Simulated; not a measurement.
B3Ru5: from a coarse screen to converged energies

The calculation used DFT PBE, scalar-relativistic, plane waves, PAW. Each cell gets a short relaxation within its symmetry: 420 eV, a coarse mesh through Γ, smearing of 0.2 eV, at most 16 steps to 0.08 eV/Å and 0.8 GPa. No spin polarisation. Energies are free energies per atom, good to about 0.1 eV/atom between metallic cells, end volumes are rough, and groups of ends are read at 0.1 Å.

The best distinct ends for B3Ru5, in the order of the screen (coordination counts B atoms around Ru (those within 1.25 times the shortest such distance or 1.15 times the sum of covalent radii; a plus sign parts nearer from farther groups; the shortest distance is added where it is long for a bond; a slash parts the counts of unlike sites)):

```tsv
cell	form	sites	coordination	k mesh	V (Å³/atom)	ΔF (meV/atom)
1	P-6m2	B 2g, 1b; Ru 2i, 2i, 1a	Ru 2 from 3.5 Å/3/6	7×7×2	11.1	0
2	P-6m2	B 1b, 2g; Ru 2i, 1c, 2h	Ru 3/6	7×7×2	11.2	86
3	P6_3/mcm	B 6g; Ru 6g, 4d	Ru 3+2/6	3×3×4	11.0	128
```

Each was then relaxed again at the same cutoff on a converged mesh (about 0.25 Å⁻¹ or finer for metals, 0.3 Å⁻¹ for insulators) with narrower smearing and tight tolerances.

Problem. What do the converged relaxations give?

Solution. The order holds; relative to cell 1, the largest shift is 5 meV/atom, for cell 2.

| cell | k mesh | smearing (eV) | V (Å³/atom) | ΔE (meV/atom) | shift from the screen (meV/atom) | gap on mesh (eV) |
| --- | --- | --- | --- | --- | --- | --- |
| 1 | 12×12×4 | 0.10 | 11.1 | 0 | 0 | 0.00 |
| 2 | 12×12×4 | 0.10 | 11.2 | 91 | 5 | 0.00 |
| 3 | 6×6×6 | 0.10 | 11.0 | 125 | -3 | 0.00 |

Energies count from cell 1; meshes are those of each computed cell. The screen's values are free energies at wide smearing, which favour metallic cells; the refined ones are extrapolated to zero smearing.

Trial moments fell under 0.15 μB along the way in P-6m2 and P6_3/mcm; another start might hold them. Some structure types and database cells were kept out of the candidates from the start, so a known form may be missing.

Wall times with 8 to 16 atoms in the input, where recorded: PBE single point (3 runs), 25 to 52 s each; PBE cell relaxation (6 runs), 37 s to 3 min each. They ran on one thread of Intel Xeon at 2.7 GHz. Launch command: `dft run input.yaml --threads 1 --pin off --max-ram 2560MiB --backend cpu --events-out ev --progress --plain --runs-dir out`. Each time covers all that its run computed. The hosts were shared, and the program was a development build.
